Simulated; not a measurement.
# BeZn$_{2}$Se$_{3}$ (Cmc2_1) at 2 levels of theory

One geometry, relaxed with PBE; plane waves with PAW potentials, scalar-relativistic. No spin polarisation. Gaps are the least over mesh and band path; pressure is positive in compression.

```yaml
crystal:
  lattice:
    - [5.86512, -3.38886, 0.00000]
    - [5.86512, 3.38886, 0.00000]
    - [0.00000, 0.00000, 6.41945]
  atoms:
    - { symbol: Be, position: [0.15892, 0.84108, 0.49973] }
    - { symbol: Be, position: [0.84108, 0.15892, 0.99973] }
    - { symbol: Zn, position: [0.83259, 0.49278, 0.49652] }
    - { symbol: Zn, position: [0.50722, 0.16741, 0.49652] }
    - { symbol: Zn, position: [0.16741, 0.50722, 0.99652] }
    - { symbol: Zn, position: [0.49278, 0.83259, 0.99652] }
    - { symbol: Se, position: [0.16569, 0.52365, 0.61122] }
    - { symbol: Se, position: [0.47635, 0.83431, 0.61122] }
    - { symbol: Se, position: [0.85654, 0.14346, 0.64479] }
    - { symbol: Se, position: [0.52365, 0.16569, 0.11122] }
    - { symbol: Se, position: [0.83431, 0.47635, 0.11122] }
    - { symbol: Se, position: [0.14346, 0.85654, 0.14479] }
```

```tsv
level	cutoff (eV)	k mesh	gap (eV)	pressure (GPa)
PBE	420	6×6×4	1.99	0.0
```

Question: What comes out on the same cell with r2SCAN?

Answer:
| level | cutoff (eV) | k mesh | gap (eV) | pressure (GPa) |
| --- | --- | --- | --- | --- |
| r2SCAN | 500 | 6×6×4 | 2.58 | -1.7 |

The structure comes from a proposed guess; another structure or a mixture of phases may lie lower.

Wall time of the runs with 12 atoms in the input, where recorded: PBE cell relaxation (2 runs), 14 s to 2.7 min each; PBE single point, 3.8 min; r2SCAN single point, 6 min. They ran on one thread of AMD EPYC 9R45 (Zen 5). Launch command: `dft run input.yaml --threads 1 --pin off --max-ram 2560MiB --backend cpu --events-out ev --progress --plain --runs-dir out`. Each time covers all that its run computed. The hosts were shared, and the program was a development build.
